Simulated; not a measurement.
Input

```yaml
crystal:
  lattice:
    - [2.5582988607, 0.0, 0.0]
    - [-1.2791494304, 2.2155518038, 0.0]
    - [0.0, 0.0, 8.3890209226]
  atoms:
    - { symbol: Ni, position: [0.0, 1.0, 0.0] }
    - { symbol: Ni, position: [0.0, 1.0, 0.5] }
    - { symbol: Ni, position: [0.3333333333, 0.6666666667, 0.25] }
    - { symbol: Ni, position: [0.6666666667, 0.3333333333, 0.75] }
hamiltonian:
  xc: blyp
  pseudopotentials:
    kind: paw
    paw:
      Ni: "pseudopotentials/Ni.paw"
basis:
  ecutwfc: 420
  fft_grid_basis: typed
kpoints:
  mp_grid: { grid: [16, 16, 5], shift: [0, 0, 0] }
magnetization:
  spin_polarized: false
scf:
  occupations: { method: fermi_dirac, width: 0.1 }
  lower_state_search: "off"
output:
  stress: true
```

Output

```
Engine: dft, x86_64-unknown-linux-gnu
Pseudopotentials: kind: paw
Pseudopotential: Ni, paw, valence charge 18, recommended cutoff 420 eV (normal) 
Functional definition: BLYP
  parameter beta = 0.0042
  parameter a = 0.04918
  parameter b = 0.132
  parameter c = 0.2533
  parameter d = 0.349
  exchange = b88_x(beta = beta)
  correlation = lyp_c(a = a, b = b, c = c, d = d)
Crystal: 4 atoms, lattice volume = 47.549 Å³
Basis set: ecut = 420 eV, 947 PW (Γ), exchange–correlation on 36×36×120 points (8 copies of the dense FFT grid, shifted against one another)
Bands: 44, of which v1, the nominal top of the filled ones, is band 36 counted from 1 (35 counted from 0)
Symmetry: 24 space group operations
Space group: P63/mmc (ITA 194), of the structure as read, at distance tolerance 3.6e-5 Å
k-points: 90 of 1280
Non-local potential: Ni, projectors of the file, l = 0: 3, l = 1: 2, l = 2: 3, l = 3: 1
PAW form: soft (Blöchl's): semilocal exchange-correlation on the pseudo side does not see the compensation charge
PAW frozen core: Ni, regenerated for the run's functional, and the local potential with it (the file was generated under x = pbe(κ = 0.804, μ = 0.2195149727645171), c = pbe(β = 0.06672455060314922))
PAW one-centre angular grid: Ni, 590 points (default); XC on 64 Gauss nodes
Initial density: superposition of atomic densities (neutral atoms: chi_scale 0, normalization atom), corrected by the library's trained network
Initial wavefunctions: pseudopotential atomic-orbital guess
Functional: x = b88, c = lyp
SCF iter   1: F=—  HF=-23393.056186 eV  |F-HF|=—  |Δ(HF+E_count)|=         —  Δρ=2.78e-2  dr2=2.52e-1  ethr=1.77e-3  ⟨swp⟩=5.3  Hψ=12195  notcnv=0  defer=48
SCF iter   2: F=—  HF=-23393.024285 eV  |F-HF|=—  |Δ(HF+E_count)|=   3.19e-2  Δρ=9.32e-3  dr2=3.64e-2  ethr=3.50e-4  ⟨swp⟩=2.1  Hψ=5257  notcnv=0  defer=96
SCF iter   3: F=—  HF=-23393.018308 eV  |F-HF|=—  |Δ(HF+E_count)|=   5.98e-3  Δρ=3.96e-3  dr2=6.89e-3  ethr=5.06e-5  ⟨swp⟩=1.0  Hψ=3865  notcnv=0  defer=96
SCF iter   4: F=—  HF=-23393.017891 eV  |F-HF|=—  |Δ(HF+E_count)|=   4.16e-4  Δρ=1.07e-3  dr2=2.31e-4  ethr=9.57e-6  ⟨swp⟩=2.2  Hψ=5479  notcnv=0  defer=96
SCF iter   5: F=—  HF=-23393.018098 eV  |F-HF|=—  |Δ(HF+E_count)|=   2.07e-4  Δρ=3.47e-4  dr2=4.41e-5  ethr=3.21e-7  ⟨swp⟩=2.1  Hψ=6764  notcnv=0  defer=96
SCF iter   6: F=—  HF=-23393.018095 eV  |F-HF|=—  |Δ(HF+E_count)|=   3.29e-6  Δρ=1.15e-4  dr2=4.05e-6  ethr=6.13e-8  ⟨swp⟩=2.4  Hψ=5711  notcnv=0  defer=96
SCF iter   7: F=—  HF=-23393.018096 eV  |F-HF|=—  |Δ(HF+E_count)|=   1.03e-6  Δρ=6.42e-5  dr2=8.63e-7  ethr=5.63e-9  ⟨swp⟩=2.1  Hψ=4448  notcnv=0  defer=96
SCF iter   8: F=—  HF=-23393.018096 eV  |F-HF|=—  |Δ(HF+E_count)|=   6.34e-8  Δρ=2.09e-5  dr2=1.10e-7  ethr=1.20e-9  ⟨swp⟩=2.0  Hψ=4399  notcnv=0  defer=96
SCF iter   9: F=-23393.018096 eV  HF=-23393.018096 eV  |F-HF|=8.37e-10  |Δ(HF+E_count)|=   1.81e-9  Δρ=3.64e-6  dr2=3.35e-9  ethr=1.39e-10  ⟨swp⟩=4.2  Hψ=13753  notcnv=0
SCF 1 converged in 9 iterations: F = -23393.018096 eV  dr2 = 3.35e-9
SCF converged after 9 iterations
Free energy (F): -23393.018096 eV
Harris-Foulkes:  -23393.018096 eV  (|F-HF|=8.37e-10)
Internal energy: -23392.636190 eV  (E = F + TS)
E sigma→0 (E₀):  -23392.827143 eV
Entropy (-TS):   -0.381906 eV (-95.476 meV/atom)
Fermi energy:    16.502917 eV
--- Per-component energies (eV) ---
  E_band       = -1223.385864
  E_kinetic    = 1128.782407
  E_local      = -14339.782923  (includes V_loc(G=0)·N_el)
  E_nonlocal   = 2531.298928
  E_hartree    = 5994.966740
  E_xc         = -330.061557
  E_vxc        = -424.567201  (∫ρ·V_xc dr)
  E_paw        = -6569.328832  (= ΣΔE_a)
  E_vpaw       = -2109.054156  (= ΣTr[D̂ρ^β])
  E_aug_tail   = 0.001630  (compensation charges beyond the density's cutoff)
  E_ewald      = -11808.527932
  E_core_change = 0.015349  (= ΣΔE_core)
  E_smearing   = -0.381906  (= −TS)
  E_closure    = -0.000000  (closes the sum)
  Σ components = -23393.018096   (vs F -23393.018096, Δ=0.00e0)
--- Stress (GPa, compression-positive) ---
       -6.021813      -0.000000       0.000000
       -0.000000      -6.021813       0.000000
        0.000000       0.000000      -6.042581
  P = ⅓ Tr σ = -6.0287 GPa (-60.287 kbar)
```

Launched by

```sh
dft run input.yaml --threads 2 --pin off --max-ram 5120MiB --backend cpu --events-out ev --progress --plain --runs-dir out
```

On 2 threads of AMD EPYC 7R43 64-Core Processor (Zen 3) (shared host) this took about 4.3 s of wall time and 8.1 s of CPU time.
